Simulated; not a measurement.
Two states of RbVF$_{3}$

```yaml
crystal:
  lattice:
    - [4.05188, 0.00115, -0.05385]
    - [0.00115, 4.17721, -0.03108]
    - [-0.05385, -0.03108, 4.09543]
  atoms:
    - { symbol: Rb, position: [0.00994, 0.99668, 0.97026] }
    - { symbol: F, position: [0.53325, 0.48135, 0.03331] }
    - { symbol: F, position: [0.01548, 0.50423, 0.56486] }
    - { symbol: F, position: [0.50138, 0.01872, 0.51978] }
    - { symbol: V, position: [0.48441, 0.47304, 0.49988] }
```

The numbers come from plane-wave PAW DFT: r2SCAN, with U_eff = 3.17 eV on V d (all-electron-ortho-atomic projectors), 500 eV, 5×4×5 (shifted by 0.5, 0, 0 steps) k points, fermi-dirac occupations (width 0.1 eV). Nothing was relaxed.

State A: no moments (no spin polarisation). State B: V5 up (collinear spin).

Problem. Which state is lower, and how do they differ?

Solution. State B is lower by 715.1 meV an atom at zero smearing; in free energy at this smearing B lies -706.8 meV an atom from A.

| state | free energy (meV/atom) | largest moment in a small sphere (μB) | net moment (μB/cell) | gap on mesh (eV) | pressure (GPa) | largest force (eV/Å) |
| --- | --- | --- | --- | --- | --- | --- |
| A | 706.8 | 0.00 | 0.00 | metal | 9.1 | 3.12 |
| B | 0.0 | 2.12 | 3.00 | 3.64 | 11.0 | 3.60 |

Origin: a strained cell with displaced atoms, so it need not be a known compound. Caveats: an odd or shifted mesh can miss the band edges, so this level's true gap may be smaller; atoms or cell far from equilibrium; odd electron count without spin polarisation, so a magnetic state may lie lower; the Fermi level lies in a narrow band between gaps, which spin or distortion may split; the k mesh is coarse if the cell is a metal.

Timing: two timed runs behind this (inputs of 5 atoms) took 1.8 min of wall time each, on one thread (processor not recorded). The program was a development build.
